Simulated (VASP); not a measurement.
# Te2W in VASP: relaxation of cell and atoms with PBEsol

Aim: the relaxation of cell and atoms of Te2W with PBEsol.

Everything below comes from runs of VASP 6.6.1. Logs are shortened: lines on timing, memory, paths and dates and some standing lists are left out, and cuts for length are marked.

**1. Starting point**

The cell holds a sheet with vacuum, 3 atoms: a = 3.520 Å, b = 3.520 Å, c = 19.640 Å, α = 90.00°, β = 90.00°, γ = 120.00°.

The cell was built by a generator and needn't be a form met in nature.

**2. Relaxation of cell and atoms, PBEsol**

File INCAR:

```
PREC     = Accurate       # precision mode
ENCUT    = 600            # plane-wave cutoff, eV
EDIFF    = 1E-6           # SCF threshold, eV
ISMEAR   = 0              # smearing method
SIGMA    = 0.03           # smearing width, eV
LREAL    = False          # projectors in reciprocal space
LASPH    = True           # aspherical terms in the spheres
NELM     = 120            # most SCF steps
ALGO     = Normal         # electronic algorithm
ISIF     = 3              # what is computed and relaxed
LWAVE    = False          # write WAVECAR
LCHARG   = False          # write CHGCAR
GGA      = PS             # functional
IBRION   = 2              # ionic algorithm
NSW      = 40             # ionic steps
EDIFFG   = -0.005         # ionic threshold
LATTICE_CONSTRAINTS= .TRUE. .TRUE. .FALSE.
KPAR     = 2
```

File KPOINTS:

```
regular mesh
0
Gamma
  12 12 1
```

File POSCAR:

```
Te2W
1.0
    3.5200000000      0.0000000000      0.0000000000
   -1.7600000000      3.0484094200      0.0000000000
    0.0000000000      0.0000000000     19.6400000000
Te W
2 1
Direct
    0.6666670000      0.3333330000      0.4073319800
    0.6666670000      0.3333330000      0.5926680200
    0.3333330000      0.6666670000      0.5000000000
```

Potentials or basis: VASP PAW PBE potentials, release 64 (Te, W_sv).

Launch:

```console
$ cat potpaw_PBE.64/Te/POTCAR potpaw_PBE.64/W_sv/POTCAR > POTCAR
$ mpirun -np 2 vasp_std > vasp.out
```

OUTCAR:

```text
PREC = Accurate
   ENCUT = 600
   EDIFF = 1E-6
   ISMEAR = 0
   LREAL = False
   LASPH = True
   NELM = 120
   ISIF = 3
   GGA = PS
   IBRION = 2
   NSW = 40
   EDIFFG = -0.005

 ion  position               nearest neighbor table
   1  0.667  0.333  0.407-   3 2.73   3 2.73   3 2.73   2 3.64
   2  0.667  0.333  0.593-   3 2.73   3 2.73   3 2.73   1 3.64
   3  0.333  0.667  0.500-   1 2.73   2 2.73   1 2.73   2 2.73   1 2.73   2 2.73

  LATTYP: Found a hexagonal cell.
 ALAT       =     3.5200000000
 C/A-ratio  =     5.5795454545

  Lattice vectors:

 A1 = (   3.5200000000,   0.0000000000,   0.0000000000)
 A2 = (  -1.7600000000,   3.0484094200,   0.0000000000)
 A3 = (   0.0000000000,   0.0000000000,  19.6400000000)

Analysis of symmetry for initial positions (statically):
=====================================================================
 Subroutine PRICEL returns:
 Original cell was already a primitive cell.

 Routine SETGRP: Setting up the symmetry group for a
 hexagonal supercell.

 Subroutine GETGRP returns: Found 12 space group operations
 (whereof 12 operations were pure point group operations)
 out of a pool of 24 trial point group operations.

The static configuration has the point symmetry D_3h.

Analysis of symmetry for dynamics (positions and initial velocities):
=====================================================================
 Subroutine PRICEL returns:
 Original cell was already a primitive cell.

 Routine SETGRP: Setting up the symmetry group for a
 hexagonal supercell.

 Subroutine GETGRP returns: Found 12 space group operations
 (whereof 12 operations were pure point group operations)
 out of a pool of 24 trial point group operations.

The dynamic configuration has the point symmetry D_3h.

 Subroutine INISYM returns: Found 12 space group operations
 (whereof 12 operations are pure point group operations),
 and found     1 'primitive' translations

----------------------------------------------------------------------------------------

                                     Primitive cell

  volume of cell :     210.7451

  direct lattice vectors                    reciprocal lattice vectors
     3.520000000  0.000000000  0.000000000     0.284090909  0.164019963  0.000000000
    -1.760000000  3.048409420  0.000000000     0.000000000  0.328039926  0.000000000
     0.000000000  0.000000000 19.640000000     0.000000000  0.000000000  0.050916497

  length of vectors
     3.520000000  3.519999999 19.640000000     0.328039926  0.328039926  0.050916497

  position of ions in fractional coordinates (direct lattice)
     0.666667000  0.333333000  0.407331980
     0.666667000  0.333333000  0.592668020
     0.333333000  0.666667000  0.500000000

  ion indices of the primitive-cell ions
   primitive index   ion index
                 1           1
                 2           2
                 3           3

----------------------------------------------------------------------------------------

 KPOINTS: regular mesh

Automatic generation of k-mesh.
 Grid dimensions read from file:
 generate k-points for:   12   12    1

 Generating k-lattice:

  Cartesian coordinates                     Fractional coordinates (reciprocal lattice)
     0.023674242  0.013668330  0.000000000     0.083333333  0.000000000  0.000000000
     0.000000000  0.027336660  0.000000000     0.000000000  0.083333333  0.000000000
     0.000000000  0.000000000  0.050916497     0.000000000  0.000000000  1.000000000

  Length of vectors
     0.027336660  0.027336660  0.050916497

  Shift w.r.t. Gamma in fractional coordinates (k-lattice)
     0.000000000  0.000000000  0.000000000

 Subroutine IBZKPT returns following result:
 ===========================================

 Found     19 irreducible k-points:

 Following reciprocal coordinates:
            Coordinates               Weight
  0.000000  0.000000  0.000000      1.000000
  0.083333  0.000000  0.000000      6.000000
  0.166667  0.000000  0.000000      6.000000
  0.250000 -0.000000  0.000000      6.000000
  0.333333 -0.000000  0.000000      6.000000
  0.416667  0.000000  0.000000      6.000000
[... 11 lines left out ...]
  0.333333  0.250000  0.000000     12.000000
  0.333333  0.333333  0.000000      2.000000
   k-points           NKPTS =     19   k-points in BZ     NKDIM =     19   number of bands    NBANDS=     17
   number of dos      NEDOS =    301   number of ions     NIONS =      3
   total plane-waves  NPLWV = 125440
   dimension x,y,z NGX =    28 NGY =   28 NGZ =  160
   dimension x,y,z NGXF=    56 NGYF=   56 NGZF=  320
   ions per type =               2   1
   NGX,Y,Z   is equivalent  to a cutoff of  13.22, 13.22, 13.54 a.u.
   NGXF,Y,Z  is equivalent  to a cutoff of  26.45, 26.45, 27.09 a.u.
 SYSTEM =  unknown system
   PREC   = accura    normal or accurate (medium, high low for compatibility)
   ISTART =      0    job   : 0-new  1-cont  2-samecut
   ICHARG =      2    charge: 1-file 2-atom 10-const
   ISPIN  =      1    spin polarized calculation?
   LNONCOLLINEAR =      F non collinear calculations
   LSORBIT =      F    spin-orbit coupling
   LASPH  =      T    aspherical Exc in radial PAW
   ENCUT  =  600.0 eV  44.10 Ry    6.64 a.u.   7.03  7.03 39.23*2*pi/ulx,y,z
   NELM   =    120;   NELMIN=  2; NELMDL= -5     # of ELM steps
   EDIFF  = 0.1E-05   stopping-criterion for ELM
   LREAL  =      F    real-space projection
   EDIFFG = -.5E-02   stopping-criterion for IOM
   NSW    =     40    number of steps for IOM
   IBRION =      2    ionic relax: 0-MD 1-quasi-New 2-CG
   NFREE  =      1    steps in history (QN), initial steepest desc. (CG)
   ISIF   =      3    stress and relaxation
   ISYM   =      2    0-nonsym 1-usesym 2-fastsym
   POTIM  = 0.5000    time-step for ionic-motion
   TEBEG  =    0.0;   TEEND  =   0.0 temperature during run
   PSTRESS=    0.0 pullay stress
   NELECT =      26.0000    total number of electrons
   NUPDOWN=      -1.0000    fix difference up-down
   EMIN   =  10.00;   EMAX   =-10.00  energy-range for DOS
   EFERMI =   0.00;   METHOD = LEGACY
   ISMEAR =     0;   SIGMA  =   0.03  broadening in eV -4-tet -1-fermi 0-gaus
   EFERMI_NEDOS =   21; number of points for ismear=-14 and -15
   IALGO  =     38    algorithm
   IMIX   =      4    mixing-type and parameters
     AMIX     =   0.40;   BMIX     =  1.00
     AMIX_MAG =   1.60;   BMIX_MAG =  1.00
  volume/ion in A,a.u.               =      70.25       474.06
  Fermi-wavevector in a.u.,A,eV,Ry     =   0.814980  1.540088  9.036880  0.664192
  Thomas-Fermi vector in A             =   1.924985
   LORBIT       =      0    0 simple, 1 ext, 2 COOP (PROOUT), +10 PAW based schemes
   GGA     = PS    functional components
   LHFCALC =     F    Hartree Fock is set to
   AEXX    =    0.0000 exact exchange contribution
   IVDW    =     0    specifies the selected vdW correction
   LEPSILON=     F    determine dielectric tensor
   LRPA    =     F    only Hartree local field effects (RPA)
 conjugate gradient relaxation of ions
 non-spin polarized calculation
 Gauss-broadening in eV      SIGMA  =   0.03
  energy-cutoff  :      600.00
  volume of cell :      210.75
 maximum number of plane-waves:      7057
   NGX = 15   NGY = 15   NGZ = 79

--------------------------------------- Ionic step        1  -------------------------------------------

 number of electron      26.0000002 magnetization

 Free energy of the ion-electron system (eV)
  ---------------------------------------------------
  ext. energy  EPLUGINS =         0.00000000
  ---------------------------------------------------
  free energy    TOTEN  =       -21.02949602 eV

  energy without entropy =      -21.02949602  energy(sigma->0) =      -21.02949602

------------------------ aborting loop because EDIFF is reached ----------------------------------------

  FORCE on cell =-STRESS in cart. coord.  units (eV):
  Direction    XX          YY          ZZ          XY          YZ          ZX
  --------------------------------------------------------------------------------------
  -------------------------------------------------------------------------------------
  Total       -0.8521437     -0.8521437     -0.9047143      0.0000000      0.0000000     -0.0000000
  in kB       -6.4783737     -6.4783737     -6.8780381      0.0000000      0.0000000     -0.0000000
  external PRESSURE =      -6.6115952 kB  Pullay stress =       0.0000000 kB
[... 22 lines left out ...]
  energy  without entropy=      -21.0294960197  energy(sigma->0) =      -21.02949602

--------------------------------------- Ionic step        2  -------------------------------------------

 number of electron      26.0000001 magnetization

 E-fermi :   0.0379     XC(G=0):  -4.3612

 val. band max:       -0.1759558994   @ k =   0.3333   0.3333   0.0000
 cond. band min:       1.0834644597   @ k =   0.3333   0.3333   0.0000
 fundamental gap:      1.2594203590
 Fermi energy:         0.0379468567

 k-point     1 :       0.0000    0.0000    0.0000
  band No.  band energies     occupation
      1     -73.9604      2.00000
      2     -38.2255      2.00000
      3     -38.1306      2.00000
      4     -38.1306      2.00000
      5     -13.5002      2.00000
      6     -12.2701      2.00000
[... 9 lines left out ...]
     16       3.4986      0.00000
     17       3.4986      0.00000
[... 425 lines left out ...]
  FREE ENERGIE OF THE ION-ELECTRON SYSTEM (eV)
  ---------------------------------------------------
  free  energy   TOTEN  =       -21.0371098748 eV

  energy  without entropy=      -21.0371098748  energy(sigma->0) =      -21.03710987

[... ionic steps 4 to 7 ...]

--------------------------------------- Ionic step        8  -------------------------------------------

 number of electron      26.0000002 magnetization

------------------------ aborting loop because EDIFF is reached ----------------------------------------

  FORCE on cell =-STRESS in cart. coord.  units (eV):
  Direction    XX          YY          ZZ          XY          YZ          ZX
  --------------------------------------------------------------------------------------
  -------------------------------------------------------------------------------------
  Total       -0.0311163     -0.0311163     -0.0326491     -0.0000000      0.0000000      0.0000000
  in kB       -0.2397435     -0.2397435     -0.2515535     -0.0000000      0.0000000      0.0000000
  external PRESSURE =      -0.2436802 kB  Pullay stress =       0.0000000 kB
[... 59 lines left out ...]
  energy  without entropy=      -21.0371216561  energy(sigma->0) =      -21.03712166

--------------------------------------- Ionic step       10  -------------------------------------------

 number of electron      26.0000002 magnetization

 Free energy of the ion-electron system (eV)
  ---------------------------------------------------
  ext. energy  EPLUGINS =         0.00000000
  ---------------------------------------------------
  free energy    TOTEN  =       -21.03712147 eV

  energy without entropy =      -21.03712147  energy(sigma->0) =      -21.03712147

 E-fermi :  -0.0516     XC(G=0):  -4.3407

 val. band max:       -0.2329225354   @ k =   0.3333   0.3333   0.0000
 cond. band min:       0.9688616899   @ k =   0.3333   0.3333   0.0000
 fundamental gap:      1.2017842253
 Fermi energy:        -0.0515743866

 k-point     1 :       0.0000    0.0000    0.0000
  band No.  band energies     occupation
      1     -74.0653      2.00000
      2     -38.3103      2.00000
      3     -38.2317      2.00000
      4     -38.2317      2.00000
      5     -13.4538      2.00000
      6     -12.2503      2.00000
[... 9 lines left out ...]
     16       3.3281      0.00000
     17       3.3281      0.00000
[... 388 lines left out ...]
  FREE ENERGIE OF THE ION-ELECTRON SYSTEM (eV)
  ---------------------------------------------------
  free  energy   TOTEN  =       -21.0371214722 eV

  energy  without entropy=      -21.0371214722  energy(sigma->0) =      -21.03712147

 reached required accuracy - stopping structural energy minimisation
```

Run time: 3.1 min. Hardware: 2 MPI ranks of Intel Xeon Platinum 8375C at 2.90GHz (Ice Lake), shared host; peak memory 0.42 GiB.

What came out:

* Free energy: -21.0371 eV
* Relaxed volume: 69.30 Å³/atom
* Relaxed cell: a = 3.496 Å, b = 3.496 Å, c = 19.640 Å, α = 90.00°, β = 90.00°, γ = 120.00°
* Space group after relaxing (to 0.05 Å): P-6m2 (No. 187)
* Energy gained by relaxing: 2.5 meV/atom
* Ionic steps: 10
* Band gap on the k mesh: 1.20 eV, direct

Forces on the atoms (eV/Å):
```
Te   0.000  0.000 -0.002
Te   0.000  0.000  0.002
W    0.000  0.000  0.000
```

The path:
```
step  energy change (eV)  largest force (eV/Å)  pressure (GPa)  volume (Å³)
   1              0.0000                0.2460           -0.66       210.75
   2             -0.0006                0.2284            0.65       205.01
   3             -0.0076                0.0099           -0.01       207.79
   4             -0.0076                0.0146           -0.01       207.85
   5             -0.0076                0.0095           -0.01       207.91
   6             -0.0076                0.0026           -0.01       208.04
   7             -0.0076                0.0023           -0.03       207.98
   8             -0.0076                0.0061           -0.02       207.95
   9             -0.0076                0.0011           -0.01       207.91
  10             -0.0076                0.0024            0.00       207.90
```

Final structure:
```xyz
3
Lattice="3.4962 0.0000 0.0000 -1.7481 3.0278 0.0000 0.0000 0.0000 19.6400" Properties=species:S:1:pos:R:3 pbc="T T T"
Te    1.7481    1.0093    8.0073
Te    1.7481    1.0093   11.6327
W     0.0000    2.0185    9.8200
```

Levels at points of the mesh, in eV from the valence-band top:
```csv
k point,band 9,band 10,band 11,band 12,band 13,band 14,band 15,band 16,band 17
"(0.00, 0.00, 0.00)",-1.79,-1.79,-0.84,-0.84,-0.62,3.27,3.27,3.56,3.56
"(0.50, 0.00, 0.00)",-3.66,-2.46,-1.86,-1.02,-0.41,1.88,2.15,2.99,3.49
```

Caveat: the PAW data sets were made with another functional, which shifts forces and pressure a little; spin-orbit coupling is left out, which moves the levels of the heavy elements. A hybrid or GW would open this gap; PBEsol tends to underestimate it.
